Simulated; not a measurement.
# CuO (P4_2/mmc): reference runs

Reference runs on CuO: the cell as given and a disturbed copy.

All numbers are computed with an electronic-structure code; they aren't measurements. Logs are shortened: lines on timing, memory, paths and dates and some standing lists are left out, and cuts for length are marked.

**1. The structure**

Symmetry: P4_2/mmc, No. 131, tetragonal system. The conventional cell has a = 3.422 Å, b = 3.422 Å, c = 4.260 Å, α = 90.00°, β = 90.00°, γ = 90.00°. Around Cu (site symmetry mmm) lie 4 O at 2.02 Å. Around O (site symmetry -4m2) lie 4 Cu at 2.02 Å and 2 O at 2.13 Å.

Measurements of this composition are mostly on another form, of space group No. 15.

**2. Single point, PBE**

The input, input.yaml:

```yaml
crystal:
  lattice:
    - [3.42205097, 0.0, 0.0]
    - [0.0, 3.42205097, 0.0]
    - [0.0, 0.0, 4.26046148]
  atoms:
    - { symbol: Cu, position: [0.0, 0.5, 0.0] }
    - { symbol: Cu, position: [0.5, 0.0, 0.5] }
    - { symbol: O, position: [0.0, 0.0, 0.25] }
    - { symbol: O, position: [0.0, 0.0, 0.75] }
hamiltonian:
  xc: pbe
  pseudopotentials: { kind: paw }
kpoints:
  mp_grid: { grid: [8, 8, 6] }
scf:
  occupations: { method: fermi_dirac, width: 0.05 }
output:
  forces: true
  stress: true
  eigenvalues: true
```

Potentials or basis: built-in PAW.

Run with:

```
> dft run input.yaml --threads 2 --pin off --max-ram 5120MiB --backend cpu --events-out ev --progress --plain --runs-dir out
```

What it wrote:

```text
Warning: RAYON_NUM_THREADS=2 ignored (pool sized by the plan → 2); use --threads N
Engine: dft, x86_64-unknown-linux-gnu
Pseudopotentials: kind: paw
Pseudopotential: Cu, paw, valence charge 19, recommended cutoff 420 eV (normal), Cu.paw
Pseudopotential: O, paw, valence charge 6, recommended cutoff 420 eV (normal), O.paw
Functional definition: PBE
  parameter kappa = 0.804
  parameter beta = 0.06672455060314922
  exchange = pbe_x(kappa = kappa, mu = beta*pi^2/3)
  correlation = pbe_c(beta = beta)
Crystal: 4 atoms, lattice volume = 49.892 Å³
Basis set: ecut = 420 eV, 979 PW (Γ), exchange–correlation on 48×48×60 points (8 copies of the dense FFT grid, shifted against one another)
Bands: 30, of which v1, the nominal top of the filled ones, is band 25 counted from 1 (24 counted from 0)
Symmetry: 16 space group operations
Space group: P42/mmc (ITA 131), of the structure as read, at distance tolerance 3.7e-5 Å
k-points: 60 of 384
Non-local potential: Cu, projectors of the file, l = 0: 3, l = 1: 2, l = 2: 3, l = 3: 1
Non-local potential: O, projectors of the file, l = 0: 2, l = 1: 2, l = 2: 1
PAW form: soft (Blöchl's): semilocal exchange-correlation on the pseudo side does not see the compensation charge
PAW one-centre angular grid: Cu, 590 points (default); XC on 64 Gauss nodes
PAW one-centre angular grid: O, 110 points (default); XC on 64 Gauss nodes
Initial density: superposition of atomic densities (neutral atoms: chi_scale 0, normalization atom), corrected by the library's trained network
Initial wavefunctions: pseudopotential atomic-orbital guess
Functional: x = pbe(κ = 0.804, μ = 0.2195149727645171), c = pbe(β = 0.06672455060314922)
SCF iter   1: F=—  HF=-14381.097347 eV  |F-HF|=—  |Δ(HF+E_count)|=         —  Δρ=1.60e-2  dr2=6.56e-2  ethr=1.77e-3  ⟨swp⟩=5.7  Hψ=6717  notcnv=0
preconditioner: auto → LDOS  [metal: Δε(μ)=0.018 eV  Ē_g=9.809 eV  σ=0.050 eV  W_gap=0.09  n_scr=18 (ndim 8)  ℏωp=30.7 eV  f_vac=0.119  D(μ)=2.37/eV (n_scr^D=18)  β→1.0]
SCF iter   2: F=—  HF=-14381.088267 eV  |F-HF|=—  |Δ(HF+E_count)|=   9.08e-3  Δρ=6.33e-3  dr2=1.15e-2  ethr=1.31e-4  ⟨swp⟩=2.2  Hψ=3376  notcnv=0
SCF iter   3: F=—  HF=-14381.092038 eV  |F-HF|=—  |Δ(HF+E_count)|=   3.77e-3  Δρ=1.02e-2  dr2=3.00e-2  ethr=2.30e-5  ⟨swp⟩=2.0  Hψ=3600  notcnv=0  recentre
SCF iter   4: F=—  HF=-14381.085614 eV  |F-HF|=—  |Δ(HF+E_count)|=   6.42e-3  Δρ=2.34e-3  dr2=2.07e-3  ethr=2.30e-5  ⟨swp⟩=2.3  Hψ=3139  notcnv=0
SCF iter   5: F=—  HF=-14381.085566 eV  |F-HF|=—  |Δ(HF+E_count)|=   4.82e-5  Δρ=2.88e-4  dr2=2.48e-5  ethr=4.14e-6  ⟨swp⟩=1.0  Hψ=1802  notcnv=0
SCF iter   6: F=—  HF=-14381.085461 eV  |F-HF|=—  |Δ(HF+E_count)|=   1.04e-4  Δρ=2.29e-5  dr2=1.21e-7  ethr=4.97e-8  ⟨swp⟩=2.1  Hψ=2649  notcnv=0
SCF iter   7: F=-14381.085461 eV  HF=-14381.085461 eV  |F-HF|=3.31e-9  |Δ(HF+E_count)|=   9.72e-8  Δρ=5.07e-6  dr2=8.93e-9  ethr=2.00e-10  ⟨swp⟩=4.4  Hψ=6374  notcnv=0
SCF 1 converged in 7 iterations: F = -14381.085461 eV  dr2 = 8.93e-9
SCF converged after 7 iterations
Free energy (F): -14381.085461 eV
Harris-Foulkes:  -14381.085461 eV  (|F-HF|=3.31e-9)
Internal energy: -14381.065892 eV  (E = F + TS)
E sigma→0 (E₀):  -14381.075677 eV
Entropy (-TS):   -0.019570 eV (-4.892 meV/atom)
Fermi energy:    9.301594 eV
--- Per-component energies (eV) ---
  E_band       = -995.070156
  E_kinetic    = 939.356416
  E_local      = -10693.089610  (includes V_loc(G=0)·N_el)
  E_nonlocal   = 883.205306
  E_hartree    = 4633.527650
  E_xc         = -321.370608
  E_vxc        = -412.285225  (∫ρ·V_xc dr)
  E_paw        = -3643.931378  (= ΣΔE_a)
  E_vpaw       = -979.321633  (= ΣTr[D̂ρ^β])
  E_aug_tail   = 0.005366  (compensation charges beyond the density's cutoff)
  E_ewald      = -6178.769034
  E_smearing   = -0.019570  (= −TS)
  E_closure    = -0.000000  (closes the sum)
  Σ components = -14381.085461   (vs F -14381.085461, Δ=0.00e0)
--- Forces (eV/Å), atoms counted from 1 ---
  atom   1  Cu     0.00000000     0.00000000     0.00000000
  atom   2  Cu     0.00000000    -0.00000000     0.00000000
  atom   3  O      0.00000000     0.00000000     0.00000000
  atom   4  O      0.00000000     0.00000000    -0.00000000
  max |Σ_I F_I| component: 6.94e-29 eV/Å
--- Stress (GPa, compression-positive) ---
      -14.851267       0.000000       0.000000
        0.000000     -14.851267       0.000000
        0.000000       0.000000      21.380709
  P = ⅓ Tr σ = -2.7739 GPa (-27.739 kbar)
--- Band table (eV; the first three rows and the last of 60) ---
  k-point 0: bands = ["-103.1878", "-103.1874", "-60.6962", "-60.6962", "-60.5987", "-60.5938", "-60.4123", "-60.4123", "-10.7952", "-8.0069", "1.4007", "4.0524", "4.0524", "4.5694", "4.5694", "5.6420", "6.5183", "6.7714", "6.9541", "7.0629", "7.0629", "7.0881", "8.0521", "9.7272", "9.7797", "9.9608", "9.9608", "15.3917", "16.4510", "18.9198"]
  k-point 1: bands = ["-103.1878", "-103.1874", "-60.6962", "-60.6962", "-60.5984", "-60.5942", "-60.4123", "-60.4123", "-10.6578", "-8.2774", "1.8884", "3.9281", "3.9281", "4.7184", "4.7184", "5.7521", "6.5341", "6.7925", "6.8700", "7.0668", "7.1291", "7.1291", "7.9858", "8.7877", "9.8046", "9.8046", "10.4006", "14.0049", "17.3828", "20.0136"]
  k-point 2: bands = ["-103.1878", "-103.1875", "-60.6962", "-60.6962", "-60.5975", "-60.5951", "-60.4123", "-60.4123", "-10.2590", "-8.9201", "3.1488", "3.7693", "3.7693", "4.9238", "4.9238", "5.9227", "6.4218", "6.5430", "6.8503", "7.0086", "7.2986", "7.2986", "7.8070", "7.8625", "9.4628", "9.4628", "10.9021", "12.5323", "18.1256", "20.2664"]
  k-point 59: bands = ["-103.1875", "-103.1875", "-60.6979", "-60.6979", "-60.5961", "-60.5961", "-60.4132", "-60.4132", "-9.3359", "-9.3359", "3.5833", "3.5833", "3.8771", "3.8771", "5.2235", "5.2235", "6.6140", "6.6140", "6.8349", "6.8349", "7.5356", "7.5356", "7.7202", "7.7202", "8.1535", "8.1535", "12.8358", "12.8358", "17.5802", "17.5802"]
```

It took 0.91 s on 2 threads of AMD EPYC 9R45 (Zen 5), shared host; peak memory 0.39 GiB.

Results:

```yaml
Free_energy: -14381.0855 eV
Pressure: -2.8 GPa
Band_gap_on_the_k_mesh: none (metal or under the smearing width)
```

Caveat: the pressure holds a Pulay correction of +0.6 GPa for the finite cutoff; the run has no spin polarisation; semilocal functionals often make such compounds metallic where correlation or magnetic order opens a gap, which also shifts bond lengths. With open d or f shells a metallic result of PBE can be an artefact of self-interaction; +U or a hybrid may open a gap.

**3. Single point, PBE (atoms moved at random, drawn with an rms of 0.05 Å)**

The input, input.yaml:

```yaml
crystal:
  lattice:
    - [3.42205097, 0.0, 0.0]
    - [0.0, 3.42205097, 0.0]
    - [0.0, 0.0, 4.26046148]
  atoms:
    - { symbol: Cu, position: [0.004178, 0.493359, -0.017606] }
    - { symbol: Cu, position: [0.505242, -0.009282, 0.507652] }
    - { symbol: O, position: [-0.0077, -0.003813, 0.253352] }
    - { symbol: O, position: [-0.007072, -0.00208, 0.744355] }
hamiltonian:
  xc: pbe
  pseudopotentials: { kind: paw }
kpoints:
  mp_grid: { grid: [8, 8, 6] }
scf:
  occupations: { method: fermi_dirac, width: 0.05 }
output:
  forces: true
  stress: true
  eigenvalues: true
  write_density: true
  write_potential: true
  elf: true
  volumetric_format: npy
```

Potentials or basis: built-in PAW.

Run with:

```
> dft run input.yaml --threads 2 --pin off --max-ram 5120MiB --backend cpu --events-out ev --progress --plain --runs-dir out
```

What it wrote:

```text
Warning: RAYON_NUM_THREADS=2 ignored (pool sized by the plan → 2); use --threads N
[... 9 set-up lines as earlier in the session ...]
Crystal: 4 atoms, lattice volume = 49.892 Å³
Basis set: ecut = 420 eV, 979 PW (Γ), exchange–correlation on 48×48×60 points (8 copies of the dense FFT grid, shifted against one another)
Bands: 30, of which v1, the nominal top of the filled ones, is band 25 counted from 1 (24 counted from 0)
Symmetry: 1 space group operations
Space group: P1 (ITA 1), of the structure as read, at distance tolerance 3.7e-5 Å
k-points: 196 of 384 (time reversal used)
[... 8 set-up lines as earlier in the session ...]
SCF iter   1: F=—  HF=-14381.040808 eV  |F-HF|=—  |Δ(HF+E_count)|=         —  Δρ=1.59e-2  dr2=6.45e-2  ethr=1.77e-3  ⟨swp⟩=5.7  Hψ=21555  notcnv=0
preconditioner: auto → LDOS  [metal: Δε(μ)=0.001 eV  Ē_g=9.820 eV  σ=0.050 eV  W_gap=0.01  n_scr=18 (ndim 8)  ℏωp=30.7 eV  f_vac=0.119  D(μ)=2.42/eV (n_scr^D=20)  β→1.0]
SCF iter   2: F=—  HF=-14381.031832 eV  |F-HF|=—  |Δ(HF+E_count)|=   8.98e-3  Δρ=6.29e-3  dr2=1.16e-2  ethr=1.29e-4  ⟨swp⟩=2.2  Hψ=11007  notcnv=0
SCF iter   3: F=—  HF=-14381.035542 eV  |F-HF|=—  |Δ(HF+E_count)|=   3.71e-3  Δρ=1.01e-2  dr2=2.99e-2  ethr=2.31e-5  ⟨swp⟩=2.0  Hψ=11760  notcnv=0  recentre
SCF iter   4: F=—  HF=-14381.029182 eV  |F-HF|=—  |Δ(HF+E_count)|=   6.36e-3  Δρ=2.39e-3  dr2=2.16e-3  ethr=2.31e-5  ⟨swp⟩=2.3  Hψ=10222  notcnv=0
SCF iter   5: F=—  HF=-14381.029114 eV  |F-HF|=—  |Δ(HF+E_count)|=   6.86e-5  Δρ=3.41e-4  dr2=3.79e-5  ethr=4.32e-6  ⟨swp⟩=1.0  Hψ=5880  notcnv=0
SCF iter   6: F=—  HF=-14381.029005 eV  |F-HF|=—  |Δ(HF+E_count)|=   1.09e-4  Δρ=4.81e-5  dr2=9.87e-7  ethr=7.58e-8  ⟨swp⟩=2.2  Hψ=8509  notcnv=0
SCF iter   7: F=—  HF=-14381.029005 eV  |F-HF|=—  |Δ(HF+E_count)|=   2.18e-7  Δρ=4.23e-5  dr2=7.23e-7  ethr=1.97e-9  ⟨swp⟩=2.5  Hψ=9399  notcnv=0
SCF iter   8: F=-14381.029005 eV  HF=-14381.029005 eV  |F-HF|=2.96e-8  |Δ(HF+E_count)|=   4.40e-8  Δρ=1.15e-5  dr2=3.38e-8  ethr=2.00e-10  ⟨swp⟩=6.0  Hψ=36075  notcnv=0
SCF 1 converged in 8 iterations: F = -14381.029005 eV  dr2 = 3.38e-8
SCF converged after 8 iterations
Free energy (F): -14381.029005 eV
Harris-Foulkes:  -14381.029005 eV  (|F-HF|=2.96e-8)
Internal energy: -14381.009051 eV  (E = F + TS)
E sigma→0 (E₀):  -14381.019028 eV
Entropy (-TS):   -0.019954 eV (-4.988 meV/atom)
Fermi energy:    9.295638 eV
--- Per-component energies (eV) ---
  E_band       = -995.383121
  E_kinetic    = 939.462542
  E_local      = -10704.348848  (includes V_loc(G=0)·N_el)
  E_nonlocal   = 883.313573
  E_hartree    = 4638.944677
  E_xc         = -321.390456
  E_vxc        = -412.312850  (∫ρ·V_xc dr)
  E_paw        = -3643.977422  (= ΣΔE_a)
  E_vpaw       = -979.389240  (= ΣTr[D̂ρ^β])
  E_aug_tail   = 0.005308  (compensation charges beyond the density's cutoff)
  E_ewald      = -6173.018425
  E_smearing   = -0.019954  (= −TS)
  E_closure    = -0.000000  (closes the sum)
  Σ components = -14381.029005   (vs F -14381.029005, Δ=0.00e0)
--- Forces (eV/Å), atoms counted from 1 ---
  atom   1  Cu    -0.17857084     0.13280059     0.60844258
  atom   2  Cu    -0.49349144     0.09171386    -0.44312714
  atom   3  O      0.30743929    -0.09884168    -0.64386516
  atom   4  O      0.36464362    -0.12567564     0.47855680
  max |Σ_I F_I| component: 2.06e-5 eV/Å
--- Stress (GPa, compression-positive) ---
      -13.952204       0.042536       0.250503
        0.042536     -14.506473       0.152113
        0.250503       0.152113      21.478592
  P = ⅓ Tr σ = -2.3267 GPa (-23.267 kbar)
--- Band table (eV; the first three rows and the last of 196) ---
  k-point 0: bands = ["-103.2482", "-103.1360", "-60.7653", "-60.6603", "-60.6396", "-60.5375", "-60.4596", "-60.3758", "-10.8288", "-8.0021", "1.3852", "3.8979", "3.9889", "4.5899", "4.7225", "5.6331", "6.5210", "6.7605", "6.9562", "7.0255", "7.0885", "7.0935", "8.0264", "9.7305", "9.7915", "9.9266", "9.9833", "15.4114", "16.4365", "18.8777"]
  k-point 1: bands = ["-103.2482", "-103.1360", "-60.7653", "-60.6603", "-60.6396", "-60.5376", "-60.4596", "-60.3758", "-10.6948", "-8.2687", "1.8688", "3.8080", "3.8901", "4.7045", "4.8471", "5.7421", "6.5351", "6.7764", "6.8744", "7.0711", "7.0990", "7.1533", "7.9493", "8.8253", "9.7650", "9.8198", "10.4060", "14.0101", "17.3776", "19.9531"]
  k-point 2: bands = ["-103.2482", "-103.1360", "-60.7653", "-60.6603", "-60.6396", "-60.5376", "-60.4596", "-60.3758", "-10.3139", "-8.8927", "3.1034", "3.6855", "3.7497", "4.8821", "5.0371", "5.9257", "6.4162", "6.5492", "6.8208", "7.0220", "7.2827", "7.3057", "7.6860", "7.9991", "9.4117", "9.4996", "10.8967", "12.5351", "18.1183", "20.2453"]
  k-point 195: bands = ["-103.2481", "-103.1359", "-60.7671", "-60.6600", "-60.6413", "-60.5374", "-60.4606", "-60.3767", "-9.5728", "-9.1250", "3.3466", "3.4670", "4.0242", "4.0293", "5.1047", "5.3331", "6.5438", "6.6748", "6.7663", "6.8769", "7.4828", "7.5495", "7.7377", "7.7535", "7.9744", "8.3271", "12.5895", "13.0873", "17.4506", "17.6728"]
```

Run time: 5.9 s. Hardware: 2 threads of AMD EPYC 9R45 (Zen 5), shared host; peak memory 0.54 GiB.

What came out:

```
Free energy            : -14381.0290 eV
Pressure               : -2.3 GPa
Largest force          : 0.720 eV/Å
Band gap on the k mesh : none (metal or under the smearing width)
```

Forces on the atoms (eV/Å):
```
Cu  -0.179  0.133  0.608
Cu  -0.493  0.092 -0.443
O    0.307 -0.099 -0.644
O    0.365 -0.126  0.479
```

Levels at points of the mesh, in eV from the Fermi level:
| k point | band 23 | band 24 | band 25 | band 26 | band 27 | band 28 |
| --- | --- | --- | --- | --- | --- | --- |
| (0.00, 0.00, 0.00) | -1.27 | 0.43 | 0.50 | 0.63 | 0.69 | 6.12 |
| (0.00, 0.00, -0.50) | -1.76 | -1.49 | -0.09 | 0.02 | 2.15 | 2.32 |
| (0.00, -0.50, 0.00) | -1.76 | -1.69 | 0.56 | 0.96 | 3.77 | 4.05 |
| (0.00, -0.50, -0.50) | -1.82 | -1.77 | -0.78 | 0.47 | 3.93 | 5.05 |
| (-0.50, 0.00, 0.00) | -1.72 | -1.68 | 0.52 | 0.95 | 3.77 | 4.07 |
| (-0.50, 0.00, -0.50) | -1.82 | -1.75 | -0.70 | 0.38 | 3.84 | 5.20 |
| (-0.50, -0.50, 0.00) | -1.80 | -1.48 | -1.46 | 0.80 | 1.30 | 7.73 |
| (-0.50, -0.50, -0.50) | -1.56 | -1.54 | -1.32 | -0.97 | 3.29 | 3.79 |

Caveat: the pressure holds a Pulay correction of +0.6 GPa for the finite cutoff; the run has no spin polarisation; semilocal functionals often make such compounds metallic where correlation or magnetic order opens a gap, which also shifts bond lengths.
